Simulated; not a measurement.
**LiF: a single-point run**

Wanted: a converged single-point run for LiF, and a check of what comes out. The structure is shown as the input types it. The cell is built on a prototype (zincblende) and needn't be the phase found in nature.

Method: density functional or hybrid calculation with the settings of its input, plane waves (as first typed).

2 further runs of the same task are left out: 2 that didn't finish.

### 1 The structure to begin with

It takes space group F-43m (No. 216, cubic). The conventional cell has a = 4.289 Å, b = 4.289 Å, c = 4.289 Å, α = 90.00°, β = 90.00°, γ = 90.00°. Li (site symmetry -43m) is surrounded by 4 F at 1.86 Å. F (site symmetry -43m) has 4 Li at 1.86 Å as nearest neighbours.

Coordinates:

```
Li F
1.0
     0.00000    2.14461    2.14461
     2.14461    0.00000    2.14461
     2.14461    2.14461    0.00000
Li F
1 1
Direct
  0.00000 0.00000 0.00000
  0.25000 0.25000 0.25000
```

### 2 The run

input.yaml

```yaml
crystal:
  lattice:
    - [0.0, 2.1446105498, 2.1446105498]
    - [2.1446105498, 0.0, 2.1446105498]
    - [2.1446105498, 2.1446105498, 0.0]
  atoms:
    - { symbol: Li, position: [0.0, 0.0, 0.0] }
    - { symbol: F, position: [0.25, 0.25, 0.25] }
kpoints:
  mp_grid: { grid: [8, 8, 8] }
hamiltonian:
  xc: r2scan
scf:
  occupations: { method: fixed }
  n_extra_bands: 4
  max_iter: 83
output:
  forces: true
  stress: true
  eigenvalues: true
basis:
  ecutwfc: 80
```

Started as:

```sh
$ dft run input.yaml --threads 4 --pin off --max-ram 3686MiB --backend cpu --events-out ev --progress --plain --runs-dir out
```

What happens when this is run?

The program finished normally, with warnings (cutoff below recommended, metallic iterate). Its log warns: «basis.ecutwfc = 80 eV is below the records' recommended 500 eV ...»

Look at the input: basis.ecutwfc is 80. The cutoff lies far under what these potentials need. The potentials' recommended cutoff is 500 eV.

To check: delete basis.ecutwfc (the default then holds).

Time and hardware: of two timed runs behind this (inputs of 2 atoms), the shorter took 0.43 s of wall time and the longer 0.91 s, on 4 threads (processor not recorded). For example: r2SCAN single point, 0.91 s. The program was a development build.
